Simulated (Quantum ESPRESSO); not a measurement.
# CuO (P6_3/mmc) in Quantum ESPRESSO: equation of state

How stiff is CuO in PBE, and what volume does it want? The cell is scaled to several volumes.

Everything below comes from runs of Quantum ESPRESSO 7.5. Logs are shortened: lines on timing, memory, paths and dates and some standing lists are left out, and cuts for length are marked.

### 1 The structure

Symmetry: P6_3/mmc, No. 194, hexagonal system. Conventional cell: a = 3.180 Å, b = 3.180 Å, c = 4.431 Å, α = 90.00°, β = 90.00°, γ = 120.00°. Cu (site symmetry -3m) has 6 O at 2.14 Å and 2 Cu at 2.22 Å as nearest neighbours. O (site symmetry -6m2) is surrounded by 6 Cu at 2.14 Å.

Measurements of this composition are mostly on another form, of space group No. 15.

### 2 Single point, PBE, 9.12 Å³/atom

pw.in reads:

```
&CONTROL
  calculation = 'scf'
  prefix = 'pwscf'
  outdir = './tmp'
  pseudo_dir = './pseudo'
  tprnfor = .true.
  tstress = .true.
  disk_io = 'nowf'
/
&SYSTEM
  ibrav = 0
  nat = 4
  ntyp = 2
  ecutwfc = 55
  ecutrho = 440
  nbnd = 25
  occupations = 'smearing'
  smearing = 'fd'
  degauss = 0.00367493
/
&ELECTRONS
  conv_thr = 8d-10
  electron_maxstep = 120
  mixing_beta = 0.5
/
ATOMIC_SPECIES
Cu    63.5460 Cu.paw.z_11.ld1.psl.v1.0.0-low.upf
O     15.9990 O.pbe-n-kjpaw_psl.0.1.UPF
CELL_PARAMETERS angstrom
   3.1146264570    0.0000000000    0.0000000000
  -1.5573132285    2.6973456382    0.0000000000
   0.0000000000    0.0000000000    4.3410267600
ATOMIC_POSITIONS crystal
Cu     0.0000000000    0.0000000000    0.0000000000
Cu     0.0000000000    0.0000000000    0.5000000000
O      0.3333333333    0.6666666667    0.2500000000
O      0.6666666667    0.3333333333    0.7500000000
K_POINTS automatic
10 10 6 0 0 0
```

Potentials or basis: SSSP 1.3 efficiency PBE.

Command:

```
$ OMP_NUM_THREADS=1 pw.x -in pw.in > pw.out
```

pw.out:

```text
This program is part of the open-source Quantum ESPRESSO suite
     for quantum simulation of materials; please cite
         "P. Giannozzi et al., J. Phys.:Condens. Matter 21 395502 (2009);
         "P. Giannozzi et al., J. Phys.:Condens. Matter 29 465901 (2017);
         "P. Giannozzi et al., J. Chem. Phys. 152 154105 (2020);
     in publications or presentations arising from this work. More details at

     file Cu.paw.z_11.ld1.psl.v1.0.0-low.upf: wavefunction(s)  4S 3D renormalized
     file O.pbe-n-kjpaw_psl.0.1.UPF: wavefunction(s)  2P renormalized
     Message from routine setup:
     using ibrav=0 with symmetry is DISCOURAGED, use correct ibrav instead

     G-vector sticks info
     --------------------
     sticks:   dense  smooth     PW     G-vecs:    dense   smooth      PW
     Sum        1045     517    163                38359    13527    2283

     Using Slab Decomposition

     bravais-lattice index     =            0
     lattice parameter (alat)  =       5.8858  a.u.
     unit-cell volume          =     246.1113 (a.u.)^3
     number of atoms/cell      =            4
     number of atomic types    =            2
     number of electrons       =        34.00
     number of Kohn-Sham states=           25
     kinetic-energy cutoff     =      55.0000  Ry
     charge density cutoff     =     440.0000  Ry
     scf convergence threshold =      8.0E-10
     mixing beta               =       0.5000
     number of iterations used =            8  plain     mixing
     Exchange-correlation= SLA  PW   PBX  PBC
                           (   1   4   3   4   0   0   0)

     celldm(1)=   5.885791  celldm(2)=   0.000000  celldm(3)=   0.000000
     celldm(4)=   0.000000  celldm(5)=   0.000000  celldm(6)=   0.000000

     crystal axes: (cart. coord. in units of alat)
               a(1) = (   1.000000   0.000000   0.000000 )
               a(2) = (  -0.500000   0.866025   0.000000 )
               a(3) = (   0.000000   0.000000   1.393755 )

     reciprocal axes: (cart. coord. in units 2 pi/alat)
               b(1) = (  1.000000  0.577350 -0.000000 )
               b(2) = (  0.000000  1.154701  0.000000 )
               b(3) = (  0.000000 -0.000000  0.717486 )

     PseudoPot. # 1 for Cu read from file:
     Cu.paw.z_11.ld1.psl.v1.0.0-low.upf
     Pseudo is Projector augmented-wave + core cor, Zval = 11.0
     Generated using &quot;atomic&quot; code by A. Dal Corso  v.6.3MaX
     Shape of augmentation charge: PSQ
     Using radial grid of 1199 points,  6 beta functions with:
                l(1) =   0
                l(2) =   0
                l(3) =   1
                l(4) =   1
                l(5) =   2
                l(6) =   2
     Q(r) pseudized with 0 coefficients

     PseudoPot. # 2 for O  read from file:
     O.pbe-n-kjpaw_psl.0.1.UPF
     Pseudo is Projector augmented-wave + core cor, Zval =  6.0
     Generated using "atomic" code by A. Dal Corso  v.5.0.99 svn rev. 10869
     Shape of augmentation charge: BESSEL
     Using radial grid of 1095 points,  4 beta functions with:
                l(1) =   0
                l(2) =   0
                l(3) =   1
                l(4) =   1
     Q(r) pseudized with 0 coefficients

     atomic species   valence    mass     pseudopotential
     Cu               11.00    63.54600     Cu( 1.00)
     O                 6.00    15.99900     O ( 1.00)

     24 Sym. Ops., with inversion, found (12 have fractional translation)

   Cartesian axes

     site n.     atom                  positions (alat units)
         1        Cu     tau(   1) = (   0.0000000   0.0000000   0.0000000  )
         2        Cu     tau(   2) = (   0.0000000   0.0000000   0.6968776  )
         3        O      tau(   3) = (  -0.0000000   0.5773503   0.3484388  )
         4        O      tau(   4) = (   0.5000000   0.2886751   1.0453164  )

     number of k points=    56  Fermi-Dirac smearing, width (Ry)=  0.0037
                       cart. coord. in units 2pi/alat
        k(    1) = (   0.0000000   0.0000000   0.0000000), wk =   0.0033333
        k(    2) = (   0.0000000   0.0000000   0.1195810), wk =   0.0066667
        k(    3) = (   0.0000000   0.0000000   0.2391620), wk =   0.0066667
        k(    4) = (   0.0000000   0.0000000  -0.3587431), wk =   0.0033333
        k(    5) = (   0.0000000   0.1154701   0.0000000), wk =   0.0200000
        k(    6) = (   0.0000000   0.1154701   0.1195810), wk =   0.0400000
[... 48 lines left out ...]
        k(   55) = (   0.3000000   0.5196152   0.2391620), wk =   0.0400000
        k(   56) = (   0.3000000   0.5196152  -0.3587431), wk =   0.0200000

     Dense  grid:    38359 G-vectors     FFT dimensions: (  40,  40,  60)

     Smooth grid:    13527 G-vectors     FFT dimensions: (  27,  27,  40)

     Initial potential from superposition of free atoms

     starting charge      33.9995, renormalised to      34.0000
     Starting wfcs are   26 randomized atomic wfcs

     Self-consistent Calculation

[... 96 lines left out ...]
    25.5646

          k = 0.0000 0.1155 0.0000 (  1676 PWs)   bands (ev):
[... 90 lines left out ...]
          k = 0.0000 0.4619 0.1196 (  1708 PWs)   bands (ev):

    -7.5479  -7.0623   3.7658   5.1689   5.6009   6.4622   6.6719   6.7217
     7.2269   8.8539   8.8775   9.2403   9.3249   9.5938   9.7743   9.9720
    11.3903  11.5375  17.2108  18.4688  20.7648  22.5182  23.5374  24.8491
    25.6079

          k = 0.0000 0.4619 0.2392 (  1700 PWs)   bands (ev):

    -7.4394  -7.1581   3.8814   4.5725   5.8112   6.4522   6.6694   6.8951
     7.7667   8.9009   8.9053   9.1687   9.1689   9.5064   9.9738  10.1637
    11.0488  11.1650  17.1069  17.8681  21.0902  22.5096  24.5593  25.5473
    25.8512

          k = 0.0000 0.4619-0.3587 (  1698 PWs)   bands (ev):

    -7.2956  -7.2956   4.1356   4.1356   6.1173   6.1173   6.8714   6.8714
     8.4125   8.4125   9.0258   9.0258   9.2525   9.2525  10.4977  10.4977
    10.6688  10.6688  17.3610  17.3610  21.7875  21.7875  25.5260  26.1050
    26.1062

          k = 0.0000-0.5774 0.0000 (  1686 PWs)   bands (ev):

    -7.3696  -7.1409   3.4337   5.5209   5.9264   6.1610   6.6966   6.8213
     6.8380   8.8160   8.8368   9.2479   9.2768   9.4247   9.6440   9.9087
    11.5929  11.7111  18.0142  18.3669  21.3471  21.4469  22.8588  24.6261
    25.2241

          k = 0.0000-0.5774 0.1196 (  1698 PWs)   bands (ev):

    -7.3495  -7.1508   3.4901   5.2800   5.5928   6.5545   6.6370   6.7063
     7.2004   8.8652   8.8700   9.2661   9.3594   9.4694   9.7417   9.7574
    11.4963  11.5542  17.6169  18.2227  20.7766  22.8588  23.1254  24.5332
    25.3828

          k = 0.0000-0.5774 0.2392 (  1704 PWs)   bands (ev):

    -7.2977  -7.1821   3.6705   4.5659   5.7959   6.4263   6.6242   6.8843
     7.7524   8.9622   8.9957   9.0594   9.2124   9.4172   9.9859  10.0924
    11.1422  11.1881  17.2015  17.8281  21.0634  22.4939  24.7793  25.0182
    25.7600

          k = 0.0000-0.5774-0.3587 (  1704 PWs)   bands (ev):

    -7.2348  -7.2348   4.0169   4.0169   6.0938   6.0938   6.8194   6.8194
     8.4139   8.4139   9.0900   9.0900   9.1804   9.1804  10.6074  10.6074
    10.6388  10.6388  17.3609  17.3609  21.7429  21.7429  25.4387  26.1492
    26.1494

          k = 0.1000 0.1732 0.0000 (  1689 PWs)   bands (ev):

    -8.3823  -6.8678   4.4887   5.4070   5.4516   5.9707   7.0728   7.2415
     7.8257   8.6294   8.9200   8.9586   9.4982   9.6598  10.4804  10.9565
    11.1682  11.5267  14.4251  17.6062  22.0362  22.8072  24.2823  26.0271
    27.6917

          k = 0.1000 0.1732 0.1196 (  1682 PWs)   bands (ev):

    -8.2929  -6.9843   4.5286   5.5011   5.7052   5.9922   6.9641   7.0040
     7.9866   8.4969   8.8885   9.1953   9.4302   9.8919  10.1160  10.6042
    11.1094  11.5251  14.7950  17.5210  22.2143  22.9145  24.4805  25.6240
    27.2393

          k = 0.1000 0.1732 0.2392 (  1684 PWs)   bands (ev):

    -8.0414  -7.2893   4.7318   5.6172   5.8601   6.2925   6.7033   6.9323
     8.2600   8.3914   8.9282   9.0135   9.2706   9.8020   9.9120  10.4680
    10.8484  11.3529  15.6111  17.1533  22.7344  23.4653  24.8667  25.0818
    26.2265

          k = 0.1000 0.1732-0.3587 (  1698 PWs)   bands (ev):

    -7.6786  -7.6786   5.1382   5.1382   6.2414   6.2414   6.8575   6.8575
     8.5741   8.5741   8.7152   8.7152   9.1562   9.1562  10.4021  10.4021
    10.9828  10.9828  16.4717  16.4717  23.4647  23.4647  25.1625  25.1625
    26.1418
[... 176 lines left out ...]
          k = 0.3000 0.5196 0.1196 (  1704 PWs)   bands (ev):

    -7.2499  -7.1211   3.9716   4.8430   4.9063   6.3865   6.5145   6.8166
     7.6188   8.8589   8.8928   9.3774   9.4445   9.6545   9.8101  10.0303
    10.6826  11.0990  18.7639  19.6751  20.5052  21.6168  23.2102  23.9111
    24.1975

          k = 0.3000 0.5196 0.2392 (  1695 PWs)   bands (ev):

    -7.2146  -7.1400   4.3389   4.6561   4.9309   6.0581   6.5751   6.6786
     8.0161   8.8246   8.8619   9.2466   9.2640   9.3685   9.5712   9.8111
    11.2824  11.5599  18.6821  18.9334  20.7997  21.8362  22.7921  23.4026
    25.8070

          k = 0.3000 0.5196-0.3587 (  1688 PWs)   bands (ev):

    -7.1733  -7.1733   4.5223   4.5223   5.4078   5.4078   6.6424   6.6424
     8.5776   8.5776   8.8300   8.8300   9.3037   9.3037   9.6266   9.6266
    11.6496  11.6496  18.6783  18.6783  21.4099  21.4099  22.7068  22.7068
    28.6883

     the Fermi energy is    11.1992 ev

!    total energy              =    -509.27380492 Ry
     total all-electron energy =     -6920.727122 Ry
     estimated scf accuracy    <          4.8E-10 Ry
     smearing contrib. (-TS)   =      -0.00189437 Ry
     internal energy E=F+TS    =    -509.27191055 Ry

     The total energy is F=E-TS. E is the sum of the following terms:
     one-electron contribution =     -68.37258264 Ry
     hartree contribution      =      76.69673558 Ry
     xc contribution           =    -104.16007506 Ry
     ewald contribution        =    -214.68983947 Ry
     one-center paw contrib.   =    -198.74614896 Ry

     convergence has been achieved in  10 iterations

     Forces acting on atoms (cartesian axes, Ry/au):

     atom    1 type  1   force =     0.00000000    0.00000000    0.00000000
     atom    2 type  1   force =    -0.00000000    0.00000000    0.00000000
     atom    3 type  2   force =     0.00000000    0.00000000    0.00000000
     atom    4 type  2   force =    -0.00000000    0.00000000    0.00000000

     Total force =     0.000000     Total SCF correction =     0.000000

     Computing stress (Cartesian axis) and pressure

          total   stress  (Ry/bohr**3)                   (kbar)     P=      197.40
   0.00008226  -0.00000000   0.00000000           12.10       -0.00        0.00
  -0.00000000   0.00008226   0.00000000           -0.00       12.10        0.00
   0.00000000   0.00000000   0.00386116            0.00        0.00      568.00

=------------------------------------------------------------------------------=
   JOB DONE.
=------------------------------------------------------------------------------=
```

Run time: 54 s. Hardware: 1 thread of Intel Xeon at 2.70GHz, shared host; peak memory 0.22 GiB.

Results:

```
Free energy            : -6929.0231 eV
Pressure               : 19.7 GPa
Band gap on the k mesh : none (metal or under the smearing width)
```

Caveat: the run has no spin polarisation; semilocal functionals often make such compounds metallic where correlation or magnetic order opens a gap, which also shifts bond lengths.

### 3 Single point, PBE, 9.31 Å³/atom

Changes to pw.in since step 2:

```diff
@@ -29,5 +29,5 @@
 CELL_PARAMETERS angstrom
-   3.1146264570    0.0000000000    0.0000000000
-  -1.5573132285    2.6973456382    0.0000000000
-   0.0000000000    0.0000000000    4.3410267600
+   3.1365611688    0.0000000000    0.0000000000
+  -1.5682805844    2.7163416559    0.0000000000
+   0.0000000000    0.0000000000    4.3715983782
 ATOMIC_POSITIONS crystal
```

Potentials or basis: SSSP 1.3 efficiency PBE.

Command:

```
$ OMP_NUM_THREADS=1 pw.x -in pw.in > pw.out
```

It took 46 s on 1 thread of Intel Xeon at 2.70GHz, shared host; peak memory 0.22 GiB.

Results (log left out):

* Free energy: -6929.1084 eV
* Pressure: 14.6 GPa
* Band gap on the k mesh: none (metal or under the smearing width)

Caveat: the run has no spin polarisation; semilocal functionals often make such compounds metallic where correlation or magnetic order opens a gap, which also shifts bond lengths.

### 4 Single point, PBE, 9.51 Å³/atom

Changes to pw.in since step 3:

```diff
@@ -29,5 +29,5 @@
 CELL_PARAMETERS angstrom
-   3.1365611688    0.0000000000    0.0000000000
-  -1.5682805844    2.7163416559    0.0000000000
-   0.0000000000    0.0000000000    4.3715983782
+   3.1581933087    0.0000000000    0.0000000000
+  -1.5790966543    2.7350756386    0.0000000000
+   0.0000000000    0.0000000000    4.4017482853
 ATOMIC_POSITIONS crystal
```

Command:

```
$ OMP_NUM_THREADS=1 pw.x -in pw.in > pw.out
```

It took 44 s on 1 thread of Intel Xeon at 2.70GHz, shared host; peak memory 0.23 GiB.

The run converged. Its results:

* Free energy: -6929.1702 eV
* Pressure: 10.0 GPa
* Band gap on the k mesh: none (metal or under the smearing width)

Caveat: the run has no spin polarisation; semilocal functionals often make such compounds metallic where correlation or magnetic order opens a gap, which also shifts bond lengths.

### 5 Single point, PBE, 9.70 Å³/atom

Changes to pw.in since step 4:

```diff
@@ -29,5 +29,5 @@
 CELL_PARAMETERS angstrom
-   3.1581933087    0.0000000000    0.0000000000
-  -1.5790966543    2.7350756386    0.0000000000
-   0.0000000000    0.0000000000    4.4017482853
+   3.1795331000    0.0000000000    0.0000000000
+  -1.5897665500    2.7535564400    0.0000000000
+   0.0000000000    0.0000000000    4.4314907300
 ATOMIC_POSITIONS crystal
```

Command:

```
$ OMP_NUM_THREADS=1 pw.x -in pw.in > pw.out
```

Wall time 44 s (1 thread of Intel Xeon at 2.70GHz, shared host); peak memory 0.24 GiB.

The run converged. Its results:

```
Free energy            : -6929.2109 eV
Pressure               : 5.9 GPa
Band gap on the k mesh : none (metal or under the smearing width)
```

Caveat: the run has no spin polarisation; semilocal functionals often make such compounds metallic where correlation or magnetic order opens a gap, which also shifts bond lengths.

### 6 Single point, PBE, 9.89 Å³/atom

Changes to pw.in since step 5:

```diff
@@ -29,5 +29,5 @@
 CELL_PARAMETERS angstrom
-   3.1795331000    0.0000000000    0.0000000000
-  -1.5897665500    2.7535564400    0.0000000000
-   0.0000000000    0.0000000000    4.4314907300
+   3.2005902243    0.0000000000    0.0000000000
+  -1.6002951121    2.7717924446    0.0000000000
+   0.0000000000    0.0000000000    4.4608392060
 ATOMIC_POSITIONS crystal
```

Potentials or basis: SSSP 1.3 efficiency PBE.

Command:

```
$ OMP_NUM_THREADS=1 pw.x -in pw.in > pw.out
```

Wall time 57 s (1 thread of Intel Xeon at 2.70GHz, shared host); peak memory 0.24 GiB.

It converged, with:

| Property | Result |
| --- | --- |
| Free energy | -6929.2327 eV |
| Pressure | 2.2 GPa |
| Band gap on the k mesh | none (metal or under the smearing width) |

Caveat: the run has no spin polarisation; semilocal functionals often make such compounds metallic where correlation or magnetic order opens a gap, which also shifts bond lengths.

### 7 Single point, PBE, 10.09 Å³/atom

Changes to pw.in since step 6:

```diff
@@ -29,5 +29,5 @@
 CELL_PARAMETERS angstrom
-   3.2005902243    0.0000000000    0.0000000000
-  -1.6002951121    2.7717924446    0.0000000000
-   0.0000000000    0.0000000000    4.4608392060
+   3.2213738600    0.0000000000    0.0000000000
+  -1.6106869300    2.7897916011    0.0000000000
+   0.0000000000    0.0000000000    4.4898065060
 ATOMIC_POSITIONS crystal
```

Command:

```
$ OMP_NUM_THREADS=1 pw.x -in pw.in > pw.out
```

It took 58 s on 1 thread of Intel Xeon at 2.70GHz, shared host; peak memory 0.24 GiB.

The run converged. Its results:

```
Free energy            : -6929.2377 eV
Pressure               : -1.0 GPa
Band gap on the k mesh : none (metal or under the smearing width)
```

Caveat: the run has no spin polarisation; semilocal functionals often make such compounds metallic where correlation or magnetic order opens a gap, which also shifts bond lengths.

### 8 Single point, PBE, 10.28 Å³/atom

Changes to pw.in since step 7:

```diff
@@ -29,5 +29,5 @@
 CELL_PARAMETERS angstrom
-   3.2213738600    0.0000000000    0.0000000000
-  -1.6106869300    2.7897916011    0.0000000000
-   0.0000000000    0.0000000000    4.4898065060
+   3.2418927181    0.0000000000    0.0000000000
+  -1.6209463590    2.8075614535    0.0000000000
+   0.0000000000    0.0000000000    4.5184047708
 ATOMIC_POSITIONS crystal
```

Command:

```
$ OMP_NUM_THREADS=1 pw.x -in pw.in > pw.out
```

Wall time 57 s (1 thread of Intel Xeon at 2.70GHz, shared host); peak memory 0.24 GiB.

Results (log left out):

* Free energy: -6929.2276 eV
* Pressure: -4.0 GPa
* Band gap on the k mesh: none (metal or under the smearing width)

Caveat: the run has no spin polarisation; semilocal functionals often make such compounds metallic where correlation or magnetic order opens a gap, which also shifts bond lengths.

### 9 Equation of state, PBE

Potentials or basis: SSSP 1.3 efficiency PBE.

This step only gathers the single runs of the series.

What came out:

| Item | Value |
| --- | --- |
| Equilibrium volume | 10.05 Å³/atom |
| Bulk modulus at fixed shape and positions | 164 GPa |
| Pressure derivative of the bulk modulus | 4.8 |

Energy against volume, from the lowest point:
| volume (Å³/atom) | energy (meV/atom) |
| --- | --- |
| 9.117 | 53.65 |
| 9.311 | 32.32 |
| 9.505 | 16.87 |
| 9.699 | 6.70 |
| 9.893 | 1.24 |
| 10.087 | 0.00 |
| 10.281 | 2.52 |

Caveat: the cell was scaled at fixed shape and fractional positions, which overstates the stiffness of a crystal with free parameters, most of all of layers and chains; the run has no spin polarisation.
